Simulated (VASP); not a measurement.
## Input and output of a VASP PBE single-point calculation on TlSbTe₂ (strained I-III-VI2 or I-V-VI2 ordering on rocksalt lattice)

INCAR

```
NELM = 120
PREC = Accurate
ISIF = 2
IBRION = -1
LWAVE = .FALSE.
LCHARG = .FALSE.
NBANDS = 23
GGA = PE
LREAL = .FALSE.
ISMEAR = -1
LASPH = .TRUE.
ENCUT = 520
SIGMA = 0.02
EDIFF = 1E-7
NSW = 0
```

KPOINTS

```
KPOINTS created by Atomic Simulation Environment
0
Gamma
6 6 6
0 0 0
```

KPOINTS_OPT

```
special points
8
Reciprocal
0.0000000000 0.0000000000 0.0000000000 1
0.5000000000 0.5000000000 0.5000000000 1
0.8155682146 0.1844317854 0.5000000000 1
0.5000000000 -0.1844317854 0.1844317854 1
0.5000000000 0.0000000000 0.0000000000 1
0.3422158927 -0.3422158927 0.0000000000 1
0.6577841073 0.0000000000 0.3422158927 1
0.5000000000 0.0000000000 0.5000000000 1
```

POSCAR

```
Tl Sb Te
 1.0000000000000000
     2.2345575551875019    1.2901224060072158    8.2192950497999995
    -2.2345575551875019    1.2901224060072158    8.2192950497999995
     0.0000000000000000   -2.5802448120144317    8.2192950497999995
 Tl  Sb  Te
   1   1   2
Cartesian
  2.2345575551875019  1.2901224060072158  8.2192950497999995
 -0.0000000000000000 -0.0000000000000001 12.3289425747000028
  0.0000000000000000  0.0000000000000000  5.8553161290295881
 -0.0000000000000000 -0.0000000000000001 18.8025690203704130
```

VASP ran with the recommended PBE PAW datasets (30 valence electrons in the cell).

Command

```
mpirun -np 1 vasp_std
```

OSZICAR

```
N       E                     dE             d eps       ncg     rms          rms(c)
DAV:   1     0.137498228769E+03    0.13750E+03   -0.12064E+04  1480   0.107E+03
DAV:   2    -0.605699319077E+01   -0.14356E+03   -0.13644E+03  1757   0.203E+02
DAV:   3    -0.136408667069E+02   -0.75839E+01   -0.74920E+01  1801   0.434E+01
DAV:   4    -0.137630320380E+02   -0.12217E+00   -0.12214E+00  1802   0.620E+00
DAV:   5    -0.137644869651E+02   -0.14549E-02   -0.14549E-02  1780   0.707E-01    0.549E+00
DAV:   6    -0.135640739100E+02    0.20041E+00   -0.33119E-01  1648   0.299E+00    0.378E+00
DAV:   7    -0.135616368453E+02    0.24371E-02   -0.15064E-01  1710   0.209E+00    0.978E-01
DAV:   8    -0.135624422353E+02   -0.80539E-03   -0.14002E-02  1549   0.629E-01    0.507E-01
DAV:   9    -0.135631939821E+02   -0.75175E-03   -0.24523E-03  1605   0.302E-01    0.738E-02
DAV:  10    -0.135632336096E+02   -0.39628E-04   -0.13469E-04  1766   0.666E-02    0.416E-02
DAV:  11    -0.135632947445E+02   -0.61135E-04   -0.72583E-05  1577   0.425E-02    0.130E-02
DAV:  12    -0.135632980842E+02   -0.33397E-05   -0.39581E-06  1810   0.102E-02    0.456E-03
DAV:  13    -0.135632989299E+02   -0.84575E-06   -0.19120E-06  1542   0.649E-03    0.170E-03
DAV:  14    -0.135632990928E+02   -0.16293E-06   -0.65580E-08  1432   0.133E-03    0.847E-04
DAV:  15    -0.135632991366E+02   -0.43728E-07   -0.35094E-08  1112   0.886E-04
   1 F= -.13563299E+02 E0= -.13563299E+02  d E =-.100766E-05
       N       E                     dE             ncg
DAV:   1     0.225280294638E+04   -0.47818E+04      368
DAV:   2     0.110954086731E+04   -0.11433E+04      461
DAV:   3     0.104874328842E+04   -0.60798E+02      438
DAV:   4     0.104772464236E+04   -0.10186E+01      444
DAV:   5     0.104771052271E+04   -0.14120E-01      466
DAV:   6     0.104771001253E+04   -0.51018E-03      452
DAV:   7     0.104770999668E+04   -0.15851E-04      466
DAV:   8     0.104770999595E+04   -0.72942E-06      363
DAV:   9     0.104770999591E+04   -0.32966E-07      346
```

From OUTCAR

```
k-points           NKPTS =     32   k-points in BZ     NKDIM =     32   number of bands    NBANDS=     23

   NELECT =      30.0000    total number of electrons

   dimension x,y,z NGX =    64 NGY =   64 NGZ =   64
   dimension x,y,z NGXF=   128 NGYF=  128 NGZF=  128

  energy-cutoff  :      520.00
  volume of cell :      142.17
      direct lattice vectors                 reciprocal lattice vectors
     2.234557555  1.290122406  8.219295050     0.223757942  0.129186708  0.040554978
    -2.234557555  1.290122406  8.219295050    -0.223757942  0.129186708  0.040554978
     0.000000000 -2.580244812  8.219295050     0.000000000 -0.258373416  0.040554978

 k-points in reciprocal lattice and weights: KPOINTS created by Atomic Simulation Env
   0.00000000  0.00000000  0.00000000       0.005
   0.16666667 -0.00000000  0.00000000       0.028
   0.33333333 -0.00000000 -0.00000000       0.028
   0.50000000 -0.00000000 -0.00000000       0.014
   0.16666667  0.16666667  0.00000000       0.028
   0.33333333  0.16666667 -0.00000000       0.056
   0.50000000  0.16666667  0.00000000       0.056
  -0.33333333  0.16666667  0.00000000       0.056
   ...

 E-fermi :   5.1587

 k-point     1 :       0.0000    0.0000    0.0000
  band No.  band energies     occupation
      1      -7.2785      2.00000
      2      -6.1618      2.00000
      3      -6.1618      2.00000
      4      -6.1156      2.00000
      5      -6.1075      2.00000
      6      -6.1075      2.00000
      7      -5.7942      2.00000
      8      -3.0467      2.00000
      9      -0.1873      2.00000
     10       3.0334      2.00000
     11       3.1905      2.00000
     12       3.1905      2.00000
     13       4.0234      2.00000
     14       4.0234      2.00000
     15       4.9958      1.99942
     16       5.3243      0.00051
     17       6.1504      0.00000
     18       6.1504      0.00000
     19       9.3408      0.00000
     20       9.5599      0.00000
     21       9.5599      0.00000
     22      10.3186      0.00000
     23      10.7035      0.00000

 k-point     2 :       0.1667   -0.0000    0.0000
  band No.  band energies     occupation
      1      -7.0637      2.00000
      2      -6.2079      2.00000
      3      -6.1486      2.00000
      4      -6.1374      2.00000
      5      -6.1094      2.00000
      6      -6.1061      2.00000
      7      -5.6257      2.00000
      8      -3.0594      2.00000
      9      -0.5494      2.00000
     10       2.1706      2.00000
     11       2.7293      2.00000
     12       2.9560      2.00000
     13       3.7553      2.00000
     14       3.9929      2.00000
     15       4.5115      2.00000
     16       6.3446      0.00000
     17       6.5938      0.00000
     18       6.7704      0.00000
     19       8.5527      0.00000
     20       9.0657      0.00000
     21       9.2061      0.00000
     22       9.8088      0.00000
     23      11.0114      0.00000

 k-point     3 :       0.3333   -0.0000   -0.0000
  band No.  band energies     occupation
      1      -6.5279      2.00000
      2      -6.2122      2.00000
      3      -6.1473      2.00000
      4      -6.1265      2.00000
      5      -6.1084      2.00000
      6      -6.0772      2.00000
      7      -5.4001      2.00000
      8      -3.4774      2.00000
      9      -0.7029      2.00000
     10       0.8520      2.00000
     11       2.1577      2.00000
     12       2.6729      2.00000
     13       3.3844      2.00000
     14       3.7375      2.00000
     15       3.8097      2.00000
     16       6.4675      0.00000
     17       7.0789      0.00000
     18       7.2545      0.00000
     19       8.5496      0.00000
     20       8.8379      0.00000
     21       9.1892      0.00000
     22       9.9470      0.00000
     23      10.8161      0.00000

 k-point     4 :       0.5000   -0.0000   -0.0000
  band No.  band energies     occupation
      1      -6.3669      2.00000
      2      -6.1576      2.00000
      3      -6.1235      2.00000
      4      -6.0998      2.00000
      5      -6.0910      2.00000
      6      -5.7518      2.00000
      7      -5.4813      2.00000
      8      -3.9292      2.00000
      9      -0.7037      2.00000
     10       0.8494      2.00000
     11       1.9417      2.00000
     12       2.5229      2.00000
     13       2.5977      2.00000
     14       3.1865      2.00000
     15       3.5995      2.00000
     16       7.2021      0.00000
     17       7.4601      0.00000
     18       7.6931      0.00000
     19       8.3418      0.00000
     20       8.7096      0.00000
     21       8.9389      0.00000
     22       9.2584      0.00000
     23      10.4062      0.00000

 k-point     5 :       0.1667    0.1667    0.0000
  band No.  band energies     occupation
      1      -7.0575      2.00000
      2      -6.2137      2.00000
      3      -6.1486      2.00000
      4      -6.1397      2.00000
      5      -6.1094      2.00000
      6      -6.1065      2.00000
      7      -5.6332      2.00000
      8      -3.0223      2.00000
      9      -0.6207      2.00000
     10       2.3437      2.00000
     11       2.7259      2.00000
     12       3.1733      2.00000
     13       3.3431      2.00000
     14       3.9856      2.00000
     15       4.3616      2.00000
     16       6.5620      0.00000
     17       6.7070      0.00000
     18       7.1219      0.00000
     19       8.4100      0.00000
     20       8.6406      0.00000
     21       8.9362      0.00000
     22      10.0860      0.00000
     23      10.9126      0.00000

 k-point     6 :       0.3333    0.1667   -0.0000
  band No.  band energies     occupation
      1      -6.6681      2.00000
      2      -6.2358      2.00000
      3      -6.1435      2.00000
      4      -6.1362      2.00000
      5      -6.1114      2.00000
      6      -6.0841      2.00000
      7      -5.4570      2.00000
      8      -3.2775      2.00000
      9      -0.7634      2.00000
     10       1.3544      2.00000
     11       1.8119      2.00000
     12       2.5454      2.00000
     13       3.5304      2.00000
     14       4.2635      2.00000
     15       4.4977      2.00000
     16       6.1298      0.00000
     17       6.4931      0.00000
     18       7.0116      0.00000
     19       8.6314      0.00000
     20       9.0027      0.00000
     21       9.6876      0.00000
     22      10.0022      0.00000
     23      10.4338      0.00000

 k-point     7 :       0.5000    0.1667    0.0000
  band No.  band energies     occupation
      1      -6.3550      2.00000
      2      -6.1720      2.00000
      3      -6.1461      2.00000
      4      -6.1107      2.00000
      5      -6.0938      2.00000
      6      -5.7885      2.00000
      7      -5.3852      2.00000
      8      -3.9278      2.00000
      9      -0.6519      2.00000
     10       1.0226      2.00000
     11       1.3941      2.00000
     12       1.8397      2.00000
     13       2.8565      2.00000
     14       3.7753      2.00000
     15       4.3909      2.00000
     16       6.2501      0.00000
     17       6.7249      0.00000
     18       7.7520      0.00000
     19       8.5581      0.00000
     20       8.8029      0.00000
     21       9.7213      0.00000
     22       9.9218      0.00000
     23      11.2930      0.00000

 k-point     8 :      -0.3333    0.1667    0.0000
  band No.  band energies     occupation
      1      -6.3211      2.00000
      2      -6.1890      2.00000
      3      -6.1452      2.00000
      4      -6.1108      2.00000
      5      -6.0962      2.00000
      6      -5.8624      2.00000
      7      -5.3178      2.00000
      8      -3.9254      2.00000
      9      -0.5996      2.00000
     10       0.7648      2.00000
     11       1.2638      2.00000
     12       1.8957      2.00000
     13       3.2883      2.00000
     14       4.1587      2.00000
     15       4.2322      2.00000
     16       6.1027      0.00000
     17       6.6139      0.00000
     18       6.8131      0.00000
     19       8.9241      0.00000
     20       9.2966      0.00000
     21       9.5594      0.00000
     22      10.2625      0.00000
     23      11.2477      0.00000

 ...

  Total       -0.1582316     -0.1582316     -0.9625522      0.0000000      0.0000000      0.0000000
  in kB       -1.7831813     -1.7831813    -10.8474230      0.0000000      0.0000000      0.0000000
  external PRESSURE =      -4.8045952 kB  Pullay stress =       0.0000000 kB

 POSITION                                       TOTAL-FORCE (eV/Angst)
 -----------------------------------------------------------------------------------
      0.00000      0.00000      0.00000        -0.000000      0.000000     -0.000000
      0.00000      0.00000     12.32894         0.000000      0.000000     -0.000000
      0.00000      0.00000      5.85532         0.000000      0.000000      0.033048
      0.00000      0.00000     18.80257         0.000000     -0.000000     -0.033048
 -----------------------------------------------------------------------------------
    total drift:                               -0.000000     -0.000000      0.000000

  FREE ENERGIE OF THE ION-ELECTRON SYSTEM (eV)
  ---------------------------------------------------
  free  energy   TOTEN  =       -13.5632991366 eV

  energy  without entropy=      -13.5632981289  energy(sigma->0) =      -13.56329863
```

```yaml
gap_between_bands_v_and_c: 0.33 eV
least_direct_gap: 0.33 eV
pressure: -0.5 GPa
largest_force: 0.03 eV/Å
```

Band v is the last that the valence electrons fill when counted band by band, and c is the next.

The run took about 6.1 min on one core of a shared host (Intel Xeon Platinum 8488C) and held 0.58 GiB at most.
